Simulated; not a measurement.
Al3BAs4 as one 8-atom ordering (I-42m) on the zincblende lattice: a single-point calculation (HSE06). The cell was relaxed beforehand with r2SCAN.

The input:
```yaml
crystal:
  lattice:
    - [-2.7365924551, 2.7365924551, 5.4321687324]
    - [2.7365924551, -2.7365924551, 5.4321687324]
    - [2.7365924551, 2.7365924551, -5.4321687324]
  atoms:
    - { symbol: B, position: [0.0, 0.0, 0.0] }
    - { symbol: As, position: [0.3368458421, 0.3368458421, 0.4433804856] }
    - { symbol: Al, position: [0.75, 0.25, 0.5] }
    - { symbol: As, position: [0.1065346435, 0.6631541579, 0.0] }
    - { symbol: Al, position: [0.5, 0.5, 0.0] }
    - { symbol: As, position: [0.8934653565, 0.8934653565, 0.5566195144] }
    - { symbol: Al, position: [0.25, 0.75, 0.5] }
    - { symbol: As, position: [0.6631541579, 0.1065346435, 0.0] }
kpoints:
  mp_grid: { grid: [4, 4, 4] }
  band_path:
    path:
      - [0.0, 0.0, 0.0]
      - [0.0, 0.0, 0.5]
      - [0.25, 0.25, 0.25]
      - [0.0, 0.5, 0.0]
      - [0.5, 0.5, -0.5]
      - [0.3134473893, 0.6865526107, -0.3134473893]
      - [-0.3134473893, 0.3134473893, 0.3134473893]
      - [-0.1268947785, 0.1268947785, 0.5]
      - [0.5, 0.5, -0.1268947785]
    npoints: 1
hamiltonian:
  xc: hse06
scf:
  occupations: { method: fixed }
  n_extra_bands: 6
output:
  forces: true
  stress: true
  eigenvalues: true
```

Command: `dft run input.yaml --threads 4 --pin off --max-ram 6451MiB --backend cpu --events-out ev --progress --plain --runs-dir out`.

Question: It ran on 4 threads of Arm Neoverse V2 (shared host). About how long did it take, and what peak of host memory did it reach?

Answer: About 2.2 min, with a peak of 2.8 GiB.

What the program printed (shortened):
```
scf.n_extra_bands = 6 over 36 filled bands (N_el = 72.0): the run solves 42 bands
Pseudopotential: B, paw, valence charge 3, recommended cutoff 420 eV (normal)
Pseudopotential: As, paw, valence charge 15, recommended cutoff 420 eV (normal)
Pseudopotential: Al, paw, valence charge 3, recommended cutoff 420 eV (normal)
Functional definition: HSE06
Crystal: 8 atoms, lattice volume = 162.725 Å³
Basis set: ecut = 420 eV, 3139 PW (Γ)
Symmetry: 8 space group operations
Space group: I-42m (ITA 121)
k-points: 13 of 64 (time reversal used)
[warm-up without exact exchange]
SCF iter   1: HF=-21195.176594 eV  Δρ=1.67e-3  dr2=7.89e-3
SCF iter   2: HF=-21195.176368 eV  Δρ=7.08e-4  dr2=1.13e-3
SCF iter   3: HF=-21195.176340 eV  Δρ=3.80e-4  dr2=2.23e-4
SCF iter   4: HF=-21195.176459 eV  Δρ=1.85e-4  dr2=9.27e-5
SCF 1 stopped early in 4 iterations: F = -21195.176413 eV  dr2 = 9.27e-5
[exact exchange on]
Exchange kernel: α = 0.2500, screened, ω = 0.2079 Å⁻¹, Wigner–Seitz truncation, v(0) = 1046.5319 eV·Å³, q-mesh 4×4×4
SCF iter   1: HF=-21201.673414 eV  Δρ=4.76e-3  dr2=2.45e-2
preconditioner: auto → none  [insulator: Δε(μ)=1.646 eV  ℏωp=16.5 eV]
SCF iter   2: HF=-21201.642756 eV  Δρ=2.22e-3  dr2=6.08e-3
SCF iter   3: HF=-21201.641721 eV  Δρ=9.96e-4  dr2=2.10e-3
SCF iter   4: HF=-21201.660726 eV  Δρ=8.60e-4  dr2=7.74e-4
SCF iter   5: HF=-21201.660414 eV  Δρ=3.56e-4  dr2=9.78e-5
SCF iter   6: HF=-21201.660374 eV  Δρ=9.71e-5  dr2=5.76e-5
SCF iter   7: HF=-21201.660752 eV  Δρ=8.73e-5  dr2=1.38e-5
SCF iter   8: HF=-21201.660748 eV  Δρ=1.02e-5  dr2=1.29e-6
SCF 2 stopped early in 8 iterations: F = -21201.660748 eV  dr2 = 1.29e-6
hybrid outer 1: dexx = +2.266e-2 eV, tail = 1.83e-4 eV
SCF iter   1: HF=-21201.661673 eV  Δρ=4.46e-5  dr2=1.77e-6
SCF iter   2: HF=-21201.661675 eV  Δρ=1.40e-5  dr2=4.34e-7
SCF iter   3: HF=-21201.661675 eV  Δρ=6.12e-6  dr2=2.18e-7
SCF iter   4: HF=-21201.661677 eV  Δρ=6.12e-6  dr2=6.54e-8
SCF iter   5: HF=-21201.661677 eV  Δρ=1.22e-6  dr2=1.45e-8
SCF iter   6: HF=-21201.661677 eV  Δρ=8.41e-7  dr2=1.68e-9
SCF 3 converged in 6 iterations: F = -21201.661677 eV  dr2 = 1.68e-9
hybrid outer 2: dexx = +1.992e-6 eV, tail = 5.66e-8 eV, Δε = 1.61e-3 eV, ΔF = 2.34e-3 eV/Å
NSCF: frozen V_eff on 9 k-points
Free energy (F): -21201.661677 eV
Fermi energy:    6.960981 eV
--- Forces (eV/Å), atoms counted from 1 ---
  atom   1  B       0.00000      0.00000      0.00000
  atom   2  As    -0.06327    -0.06327    -0.06640
  atom   3  Al      0.00000      0.00000      0.00000
  atom   4  As      0.06327    -0.06327      0.06640
  atom   5  Al      0.00000      0.00000      0.00000
  atom   6  As      0.06327      0.06327    -0.06640
  atom   7  Al      0.00000      0.00000      0.00000
  atom   8  As    -0.06327      0.06327      0.06640
--- Stress (GPa, compression-positive) ---
       -0.148119       0.000000       0.000000
        0.000000      -0.148119       0.000000
        0.000000       0.000000      -0.186987
  P = ⅓ Tr σ = -0.1611 GPa (-1.611 kbar)
--- Band table (eV; the first three rows and the last of 13) ---
  k-point 0: bands = […, 2.9443, 4.3578, 4.3578, 6.8576, 6.9610, 6.9610, 8.6298, 9.2213, 10.3232, 11.2038, …]
  k-point 1: bands = […, 4.1272, 4.1943, 4.9028, 5.2003, 5.5463, 6.7067, 9.4247, 10.8235, 11.2120, 11.3794, …]
  k-point 2: bands = […, 5.0697, 5.5106, 5.6305, 5.9262, 6.0595, 6.1981, 9.0670, 10.1315, 10.5198, 11.3828, …]
  k-point 12: bands = […, 4.0469, 4.4193, 5.0438, 5.0438, 5.5696, 5.5696, 8.9413, 8.9413, 9.3940, 9.7474, …]
```

The rows of the band table are 0: (0, 0, 0) = Γ, 1: (0, 0, 1/4), 2: (0, 0, -1/2) = X, 12: (-1/2, -1/2, -1/2) = M.

Levels at the listed points, from bands.tsv (eV from the Fermi energy, bands near the gap, counted from 0):
```tsv
# k_distance	band_31	band_32	band_33	band_34	band_35	band_36	band_37	band_38	band_39
# fermi_ev = 6.960981
# [0, 0, 0] at k_distance = 0.000000
# [0, 0, 0.5] at k_distance = 0.811755
# [0.25, 0.25, 0.25] at k_distance = 1.100920
# [0, 0.5, 0] at k_distance = 1.674917
# [0.5, 0.5, -0.5] at k_distance = 2.317638
# [0.3134473893, 0.6865526107, -0.3134473893] at k_distance = 2.745960
# [-0.3134473893, 0.3134473893, 0.3134473893] at k_distance = 3.393534
# [-0.1268947785, 0.1268947785, 0.5] at k_distance = 3.821856
# [0.5, 0.5, -0.1268947785] at k_distance = 4.469430
# levels_relative_to = fermi_ev
0.000	-2.603	-2.603	-0.103	0.000	0.000	1.669	2.260	3.362	4.243
0.812	-1.450	-1.330	-1.035	-0.901	-0.763	2.106	3.171	3.559	4.422
1.101	-2.373	-1.404	-1.404	-1.026	-0.773	2.755	3.019	4.212	4.212
1.675	-2.367	-2.190	-2.110	-1.360	-1.146	3.573	3.961	4.355	4.429
2.318	-2.542	-1.917	-1.917	-1.391	-1.391	1.980	1.980	2.433	2.786
2.746	-3.045	-2.158	-2.057	-1.234	-0.895	2.340	3.665	4.029	4.415
3.394	-3.045	-2.158	-2.057	-1.234	-0.895	2.340	3.665	4.029	4.415
3.822	-1.666	-1.498	-1.456	-1.116	-0.910	2.450	3.579	4.124	4.599
4.469	-1.666	-1.498	-1.456	-1.116	-0.910	2.450	3.579	4.124	4.599
```
In order the rows are Γ, X, P, N, M, S, S₀, R, G.

The HSE06 gap is direct at Γ: 1.67 eV. Edges are sought over the mesh and the listed points. The mean stress, -0.2 GPa, is small, and the program warns that its thresholds are loose for a hybrid's stress. The largest force is 0.11 eV/Å.

Note: simulated data, non-magnetic, for a generated structure that need not be the stable one.

The runs are scalar-relativistic, without spin-orbit coupling.

The meshes of the hybrids are coarse, so their gaps aren't converged to the digits shown.
